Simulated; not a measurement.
Method: DFT PBE, scalar-relativistic, plane waves, PAW. All cells share a 420 eV cutoff and Γ-centred k meshes spaced at most about 0.3 Å⁻¹ (about 0.25 or finer for metals, 2π included). No spin polarisation.

Temperature and zero-point effects are left out.

Compare these two cells of Ca2SiN2, each relaxed at this level.

A. Space group P4/mbm (No. 127), tetragonal, a = 6.212 Å, c = 3.461 Å. Ca has 2 N at 2.32 Å, 1 Ca at 2.58 Å, 4 N at 2.66 Å and 4 Si at 2.94 Å; around Si lie 4 N at 2.29 Å and 8 Ca at 2.94 Å; N is surrounded by 2 Si at 2.29 Å, 2 Ca at 2.32 Å and 4 Ca at 2.66 Å.

B. Space group R-3m (No. 166), trigonal, a = 3.088 Å, c = 25.714 Å. Ca is surrounded by 3 N at 2.43 Å; Si is surrounded by 6 N at 2.04 Å; around N lie 3 Si at 2.04 Å and 3 Ca at 2.43 Å.

Task: Which is lower in energy, and by how much?

Result: B is lower, by 82 meV/atom. A has space group P4/mbm (No. 127), 13.4 Å³/atom and no gap on its mesh; B has space group R-3m (No. 166), 14.2 Å³/atom and no gap. Counting N atoms around Ca and Si (those within 1.25 times the shortest such distance or 1.15 times the sum of covalent radii, 1.27 where that leaves under three; a plus sign parts nearer from farther groups; the shortest distance is added where it exceeds 1.18 times the sum of covalent radii), A has Ca 2+4, Si 4 from 2.3 Å and B has Ca 3, Si 6. The lower one is the more open, so pressure narrows the difference. Both come from invented guesses.

A magnetic state wasn't ruled out in cells without spin, among them P4/mbm, R-3m. Cells relaxed within their symmetry can be saddle points.
